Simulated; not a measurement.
# A plane-wave run on YbFe2Si2

input.yaml

```yaml
crystal:
  lattice:
    - [0.0, 3.80322491, 0.0]
    - [3.80322491, 0.0, 0.0]
    - [1.90161246, 1.90161246, -5.08156931]
  atoms:
    - { symbol: Si, position: [0.375, 0.375, 0.25] }
    - { symbol: Si, position: [0.625, 0.625, 0.75] }
    - { symbol: Fe, position: [0.75, 0.25, 0.5] }
    - { symbol: Fe, position: [0.25, 0.75, 0.5] }
    - { symbol: Yb, position: [0.0, 0.0, 0.0] }
kpoints:
  mp_grid: { grid: [6, 6, 6], shift: [0, 0, 0] }
  band_path:
    path:
      - [0.0, 0.0, 0.0]
      - [0.5, 0.5, 0.5]
      - [0.5, 0.5, 0.25]
      - [0.0, 0.5, 0.0]
      - [0.0, 0.0, 0.0]
      - [0.0, 0.0, -0.5]
      - [0.0, 0.42998061, -0.2850097]
      - [0.0, 0.57001939, 0.2850097]
      - [0.0, 0.0, 0.0]
      - [0.5, 0.5, 0.5]
      - [0.42998061, 0.57001939, 0.5]
    npoints: 6
magnetization:
  spin_polarized: false
scf:
  occupations: { method: fermi_dirac }
  lower_state_search: "off"
  max_iter: 200
hamiltonian:
  pseudopotentials: { kind: paw }
  xc: pbe
basis:
  ecutwfc: 420
  fft_grid_basis: typed
output:
  forces: true
  stress: true
  eigenvalues: true
  bader: true
  populations: true
  elf: true
  write_potential: true
  volumetric_format: npy
  dos:
    e_range: [-12, 8]
    de: 0.05
    projected: { site_lists: { Fe: [Fe], Si: [Si], Yb: [Yb] } }
checkpoint:
  read: saved_state
```

The run starts from an earlier solution of this cell. 

Parts of the output:

```
SCF iter   1: F=—  Δρ=2.18e-3  dr2=3.10e-3
SCF iter   2: F=—  Δρ=1.04e-3  dr2=7.41e-4
SCF iter   3: F=—  Δρ=1.86e-4  dr2=2.79e-5
SCF iter   4: F=—  Δρ=1.38e-4  dr2=9.89e-6
SCF iter   5: F=—  Δρ=3.99e-5  dr2=8.90e-7
SCF iter   6: F=—  Δρ=1.72e-5  dr2=1.88e-7
SCF iter   7: F=-24030.3494 eV  Δρ=6.76e-6  dr2=2.49e-8
Free energy (F): -24030.3494 eV
Harris-Foulkes:  -24030.3494 eV  (|F-HF|=3.06e-9)
Internal energy: -24030.0712 eV  (E = F + TS)
E sigma→0 (E₀):  -24030.2103 eV
Entropy (-TS):   -0.2782 eV (-55.642 meV/atom)
Fermi energy:    14.7084 eV
--- Per-component energies (eV) ---
  E_band       = -362.0239
  E_kinetic    = 1161.1854
  E_local      = -11147.0031  (includes V_loc(G=0)·N_el)
  E_nonlocal   = 1012.2636
  E_hartree    = 4845.1384
  E_xc         = -519.5471
  E_vxc        = -613.9002  (∫ρ·V_xc dr)
  E_paw        = -11098.3886  (= ΣΔE_a)
  E_vpaw       = -464.8479  (= ΣTr[D̂ρ^β])
  E_aug_tail   = 0.0020  (compensation charges beyond the density's cutoff)
  E_ewald      = -8283.7217
  E_smearing   = -0.2782  (= −TS)
--- Stress (GPa, compression-positive) ---
        3.1325       0.0000       0.0000
        0.0000       3.1325       0.0000
        0.0000       0.0000      -4.1899
  P = ⅓ Tr σ = 0.6917 GPa (6.917 kbar)
--- Löwdin populations: 5 sites ---
  site symbol       q [e]
     0     Si      4.0306
     1     Si      4.0306
     2     Fe     15.5999
     3     Fe     15.5999
     4     Yb     24.3000
  spilling = 0.0069 (of n_electrons = 64.0000)
--- Bader charges: 5 sites ---
  site symbol  charge [e]  shift [e]
     0     Si     -0.3946     0.0006
     1     Si     -0.3947     0.0006
     2     Fe     -0.2996     0.0006
     3     Fe     -0.2996     0.0006
     4     Yb      1.3885     0.0000
```

Total energies depend on the potentials used, so only differences within one code and one set of settings carry meaning.

Origin: a known structure type with other elements, at an estimated volume, so it need not be a known compound. Caveats: no spin polarisation, so a magnetic state may lie lower; f levels without a U or exact exchange are poorly placed.

The run behind this (5 atoms in its input) took 48 s of wall time on one thread (processor not recorded). The program was a development build.
